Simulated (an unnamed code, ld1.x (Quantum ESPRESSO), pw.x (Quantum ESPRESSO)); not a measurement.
**Ir (Z = 77): does the TM potential hold in the solid?**

* Element: Ir (Z = 77)
* Generator: ld1.x (Quantum ESPRESSO) 7.5
* Type: norm-conserving Troullier–Martins (Kleinman–Bylander form)
* Functional: PBE
* Relativity: scalar-relativistic
* Frozen core: [Xe] 4f14
* Valence charge: 9
* Reference configuration: 5d7 6s2 6p0
* Partial waves: 6s (bound): rc 1.85 bohr; 6p (bound, empty): rc 2.80 bohr; 5d (bound): rc 2.30 bohr
* Local potential: all-electron potential smoothed inside 2.70 bohr (lloc = -1)
* Core correction: none

Atomic tests: cutoffs needed: 40 Ry and 70 Ry (the cutoffs (Ry, on a coarse ladder) from which the occupation-weighted sum of valence levels, in a spherical-Bessel basis at the reference potential, stays within 10 and 1 mRy of its value at 400 Ry); ghost test: no extra level below or beside the all-electron valence levels (s, p, d, f tested) (spherical-Bessel basis up to 400 Ry, 20 bohr box); largest excitation error: +43 meV (all-electron minus pseudo) for 5d7 6s0 6p0, out of 7 test configurations.

Crystal test: sc Ir in pw.x 7.5, no spin, 13³ k-points, Fermi–Dirac smearing 0.01 Ry, cutoffs 85/340 Ry. The lattice is a test structure that the element need not adopt, and mesh and smearing are coarse.

pw.x input:

```
&control
  calculation='scf', prefix='x', pseudo_dir='./', outdir='./tmp', tstress=.true., disk_io='none'
/
&system
  ibrav=0, nat=1, ntyp=1, ecutwfc=85, ecutrho=340, nbnd=12,
  occupations='smearing', smearing='fd', degauss=0.01
/
&electrons
  conv_thr=1e-09, mixing_beta=0.4, electron_maxstep=70
/
ATOMIC_SPECIES
Ir 1.0 Ir.UPF
CELL_PARAMETERS angstrom
  2.56890979 0.00000000 0.00000000
  0.00000000 2.56890979 0.00000000
  0.00000000 0.00000000 2.56890979
ATOMIC_POSITIONS crystal
Ir 0.0000 0.0000 0.0000
K_POINTS automatic
13 13 13 0 0 0
```

```bash
pw.x < Ir.scf.in > Ir.scf.out
```

Question: How does the run end?

Answer: It converges; the pressure is 4.64 GPa against 1.24 GPa from all-electron LAPW. The largest radius (2.80 bohr) exceeds half the bond length (2.43 bohr), so the spheres overlap, which is one possible source of error among others. The logarithmic derivative shows an extra or strongly shifted pseudo pole above the reference energy (s near 1.50 Ry). The log shows:

```
     using ibrav=0 with symmetry is DISCOURAGED, use correct ibrav instead
     lattice parameter (alat)  =       4.8545  a.u.
     unit-cell volume          =     114.4045 (a.u.)^3
     number of electrons       =         9.00
     number of Kohn-Sham states=           12
     kinetic-energy cutoff     =      85.0000  Ry
     charge density cutoff     =     340.0000  Ry
     scf convergence threshold =      1.0E-09
     Exchange-correlation= PBE
     number of k points=    84  Fermi-Dirac smearing, width (Ry)=  0.0100
     iteration #  1     ecut=    85.00 Ry     beta= 0.40
     total energy              =     -40.55990817 Ry
     estimated scf accuracy    <       0.00431304 Ry
     iteration #  2     ecut=    85.00 Ry     beta= 0.40
     total energy              =     -40.56019092 Ry
     estimated scf accuracy    <       0.00068765 Ry
     iteration #  3     ecut=    85.00 Ry     beta= 0.40
     total energy              =     -40.56023620 Ry
     estimated scf accuracy    <       0.00011564 Ry
     iteration #  4     ecut=    85.00 Ry     beta= 0.40
     total energy              =     -40.56024383 Ry
     estimated scf accuracy    <       0.00000114 Ry
     iteration #  5     ecut=    85.00 Ry     beta= 0.40
     total energy              =     -40.56024394 Ry
     estimated scf accuracy    <       0.00000012 Ry
     iteration #  6     ecut=    85.00 Ry     beta= 0.40
     the Fermi energy is    15.0882 ev
!    total energy              =     -40.56024395 Ry
     estimated scf accuracy    <          5.4E-10 Ry
     smearing contrib. (-TS)   =      -0.00723263 Ry
     The total energy is F=E-TS. E is the sum of the following terms:
     one-electron contribution =      11.02546329 Ry
     hartree contribution      =       3.34735259 Ry
     xc contribution           =      -7.58431019 Ry
     ewald contribution        =     -47.34151700 Ry
     convergence has been achieved in   6 iterations
          total   stress  (Ry/bohr**3)                   (kbar)     P=       46.40
     Message from routine punch:
     Nothing written, as per user request (disk_io='none')
```

One of the runs behind this took 1.9 s (wall time) on one thread (processor not recorded).
